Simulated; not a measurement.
Cu2Se in the antifluorite structure was relaxed with 5 functionals, cell and atoms free, the symmetry of the start kept (meshes: PBE 6×6×6, r2SCAN 8×8×8, PBEsol 8×8×8, LDA 8×8×8, HSE06 6×6×6). The cell comes from a prototype generator: it can be a known phase or a hypothetical one. Spin polarisation is off.

The PBEsol result:
```
Se Cu
1.0
     0.00000    2.85901    2.85901
     2.85901    0.00000    2.85901
     2.85901    2.85901    0.00000
Se Cu
1 2
Direct
  0.00000 0.00000 0.00000
  0.25000 0.25000 0.25000
  0.75000 0.75000 0.75000
```

It is cubic, Fm-3m (No. 225); a = 5.718 Å in the conventional setting, 15.58 Å³ an atom. Se has 8 Cu at 2.48 Å; Cu has 4 Se at 2.48 Å.

Problem. What lattice does r2SCAN give?

Solution. a = 5.775 Å; the volume differs by +3.0 % from PBEsol's. Se is surrounded by 8 Cu at 2.50 Å; Cu is surrounded by 4 Se at 2.50 Å.

Problem. How does the cell change with LDA?

Solution. a = 5.652 Å; the volume differs by -3.4 % from PBEsol's. Around Se lie 8 Cu at 2.45 Å; around Cu lie 4 Se at 2.45 Å.

Problem. Held at the r2SCAN cell, what mean stress do LDA and PBE find, and does its sign point to their own minimum?

Solution. Yes. LDA -6.14 GPa, and its relaxed volume is -6.3 % from r2SCAN's; PBE +2.70 GPa, and its relaxed volume is +3.1 % from r2SCAN's. Compression counts positive, so a positive stress asks for a larger cell.

Wall-clock times with 3 atoms in the input: LDA single point, 1.8 s; PBE band structure, 2.6 s; PBE relaxation, 3.9 s; LDA relaxation, 6.1 s; PBEsol relaxation, 6.3 s; r2SCAN relaxation, 12 s; HSE06 relaxation, 2.6 min. They ran on 2 threads of Arm Neoverse V1. The times give a sense of scale, and aren't a controlled comparison. The hosts were shared, and the program was a development build.
